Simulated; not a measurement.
## AlN with La replacing Al: Gradients around a point defect

Defect: La replacing Al, neutral cell, 32 atoms; a supercell of AlN (wurtzite type, P6_3mc) built from a COD entry, with the ions relaxed around the defect (PBE).

Space group P3m1 (No. 156); a = 6.2260, c = 9.9620 Å, γ = 120.00°.

```
site  Wyckoff  site symmetry       x       y       z
  La       1a            3m.  0.0000  0.0000  0.0144
 Al2       1a            3m.  0.0000  0.0000  0.4880
 Al3       3d            .m.  0.0069  0.5034  0.9929
 Al4       3d            .m.  0.9951  0.4976  0.5023
 Al9       3d            .m.  0.1721  0.8279  0.2631
Al10       3d            .m.  0.1685  0.8315  0.7384
Al15       1c            3m.  0.6667  0.3333  0.2446
Al16       1c            3m.  0.6667  0.3333  0.7502
 N17       1a            3m.  0.0000  0.0000  0.2470
 N18       1a            3m.  0.0000  0.0000  0.6858
 N19       3d            .m.  0.0036  0.5018  0.1875
 N20       3d            .m.  0.9926  0.4963  0.6875
 N25       3d            .m.  0.1723  0.8277  0.4494
 N26       3d            .m.  0.1847  0.8153  0.9231
 N31       1c            3m.  0.6667  0.3333  0.4344
 N32       1c            3m.  0.6667  0.3333  0.9427
```

One atom of each set is listed.

The numbers come from a DFT calculation (r2SCAN, plane waves and PAW, scalar-relativistic, 500 eV cutoff, Γ-centred 4×4×2 k-points, Fermi–Dirac smearing 0.01 eV).

V_zz is the principal component of the electric field gradient with the largest magnitude, η = (V_xx − V_yy)/V_zz and C_Q = eQV_zz/h.

Moments used: Q(139La) = 206.0 mb; Q(14N) = 20.44 mb; Q(27Al) = 146.6 mb.

The last gradient column comes from a run on the pure host: its own cell of 4 atoms at the same lattice, r2SCAN, 12×12×7 k-points, ions relaxed with PBE. Small differences can come from the two k-meshes.

(1) What gradients do the nuclei at and around the defect feel?

Results:

(1) The run is not spin-polarised.

```csv
site,atoms alike,distance (Å),V_zz (10²¹ V/m²),η,C_Q (MHz),V_zz (η) in the pure host
La,1,0.00,-20.7,0.00,-103,Al 0.49 (0.00)
N26,3,2.19,-3.64,0.05,-1.80,-0.028 (0.00)
N17,1,2.32,-3.39,0.00,-1.67,-0.028 (0.00)
Al9,3,3.10,-1.29,0.59,-4.57,0.49 (0.00)
Al3,3,3.12,2.06,0.40,7.29,0.49 (0.00)
N18,1,3.27,0.46,0.00,0.228,-0.028 (0.00)
Al10,3,3.30,0.99,0.00,3.51,0.49 (0.00)
N19,3,3.56,-0.87,0.29,-0.432,-0.028 (0.00)
N32,1,3.66,-0.58,0.00,-0.284,-0.028 (0.00)
N31,1,5.52,-0.16,0.00,-0.078,-0.028 (0.00)
Al4,3,5.77,-0.29,0.32,-1.04,0.49 (0.00)
```

The nearest sites are listed, then the nearest (where missing) and the farthest of each element: 11 of 16 sites, with |V_zz| up to 1.68 on the others.

Against the pure host, among the host's own atoms, the gradient tensor moves most on N26 at 2.19 Å, by 3.64 along its most changed direction (V_zz from -0.028 to -3.64); on Al4, the farthest listed (5.77 Å), it moves by 0.75. On Al4 the defect's part outweighs the host's, and V_zz turns sign along the same axis.

The impurity has 4 N at 2.19–2.32 Å; also 1 N at 3.27 Å.

The defect repeats with the cell of 32 atoms, so it feels its images. Al3, N19, N32, N31 and Al4 lie about as near to a second image as to the first, so V_zz and η there (zeros too) aren't those beside a lone defect. The relaxation keeps the site symmetry 3m of the start, so the impurity can move only along its axis; a start off the site could end lower. Without spin–orbit coupling (the program notes it for La) the gradients can shift by some per cent, and by up to a factor of two, as the program warns. With these PAW files V_zz is typically within 2 to 3 % of all-electron values, but misses above 10 % occur on Al. The cell keeps the host's lattice, and with the defect in it the r2SCAN pressure is 10 GPa.

Time and hardware: of two timed runs behind this (inputs of 4 to 32 atoms), the shorter took 22 s of wall time and the longer 71 s, on one thread of Arm Neoverse N1 or Arm Neoverse V2. Launch command: `dft run input.yaml --threads 1 --pin off --max-ram 3072MiB --backend cpu --events-out ev --progress --plain --runs-dir out`. The machines were shared, so the times are rough. The program was a development build.
